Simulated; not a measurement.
## Two states of KVF3

```
V K F
1.0
     5.81957    0.00000    0.00000
    -2.86820    5.85487    0.00000
     0.00000    0.00000   20.94704
V K F
2 2 6
Cartesian
  -2.2758 5.4863 8.5000
  0.6256 4.0653 11.0513
  3.6205 2.0662 9.9732
  0.6701 0.6678 12.4470
  -0.7533 4.2718 9.4881
  2.0552 2.6939 11.8718
  2.1431 4.3507 9.5405
  -0.8064 2.7884 12.0280
  0.6919 1.2350 9.4875
  0.6835 5.5699 11.8881
```

Level: r2SCAN, dipole correction along c; 500 eV; 4×3×1 Γ-centred mesh; fermi-dirac occupations (width 0.1 eV); the program, fixed geometry.

State A: V1 up, V2 down (collinear spin). State B: V1 up, V2 up (collinear spin).

Compare the two self-consistent states.

State B is lower by 10.2 meV an atom at zero smearing; in free energy at this smearing B lies -8.1 meV an atom from A.

| state | free energy (meV/atom) | largest moment in a small sphere (μB) | net moment (μB/cell) | gap on mesh (eV) | pressure (GPa) | largest force (eV/Å) |
| --- | --- | --- | --- | --- | --- | --- |
| A | 8.1 | 2.08 | 1.05 | metal | -0.9 | 6.10 |
| B | 0.0 | 2.11 | 6.00 | 0.19 | -0.9 | 6.04 |

Origin: a slab in vacuum, so it need not be a known compound. Caveats: the exchange-correlation potential is rough where the density is thin; semilocal functionals often miss the gap of such magnets; the k mesh is coarse if the cell is a metal; atoms or cell far from equilibrium; the gap is not wide against the smearing; stress is the mean over slab and vacuum.

Timing: of two timed runs behind this (inputs of 10 atoms), the shorter took 3.2 min of wall time and the longer 5.5 min, on 4 threads (processor not recorded). The program was a development build.
